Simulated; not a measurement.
A crystal relaxed with r2SCAN has space group P-4m2 (No. 115) and a = 3.492 Å, c = 5.214 Å.

```
atom  site       x       y       z
   B    1a  0.0000  0.0000  0.0000
  Xx    2g  0.0000  0.5000  0.2091
  Al    1c  0.5000  0.5000  0.5000
```

With r2SCAN the valence top lies at Γ and the conduction bottom at M–Γ (0.16 of the way from M), 0.95 eV higher; the smallest vertical gap, at Γ, is 1.04 eV. HSE06 gives an indirect gap of 1.40 eV, from Γ to M–Γ (0.16 of the way from M); the least direct gap is 1.50 eV at Γ. With PBE the valence top lies at Γ and the conduction bottom at M–Γ (0.20 of the way from M), 0.74 eV higher; the smallest vertical gap, at Γ, is 0.78 eV. Meshes: r2SCAN 8×8×6, HSE06 6×6×4, PBE 8×8×6. r2SCAN's ε∞ is 8.9 along x and y, 9.1 along z.

Problem. Which element is Xx?
A. P
B. Sb
C. As
D. Bi

Solution. A. Xx is P: AlBP2, ordered on the zincblende lattice (P-4m2) with 4 atoms a cell. Around B lie 4 P at 2.06 Å; around P lie 2 B at 2.06 Å and 2 Al at 2.31 Å; around Al lie 4 P at 2.31 Å.

Spin-unpolarised throughout. Whether this structure exists isn't addressed.

Where an edge lies off the special points, it is a point of the mesh or the k point where a search put PBE's edge or least direct gap, reused for the other functionals, whose own edges may lie a little apart; PBE's own value is read along its path and can be a few hundredths of an eV high.

The meshes of the hybrids are coarse, so their gaps aren't converged to the digits shown.

Cost: 7 timed runs behind this (inputs of 4 atoms) needed 5.7 to 73 s of wall time each (median 20 s), on 2 threads of Arm Neoverse V1. Of these: PBE band structure, 5.7 s; r2SCAN single point, 9.3 s; r2SCAN relaxation, 18 s; PBE relaxation, 20 s; HSE06 single point, 69 s. The times give a sense of scale, and aren't a controlled comparison. The hosts were shared, and the program was a development build.
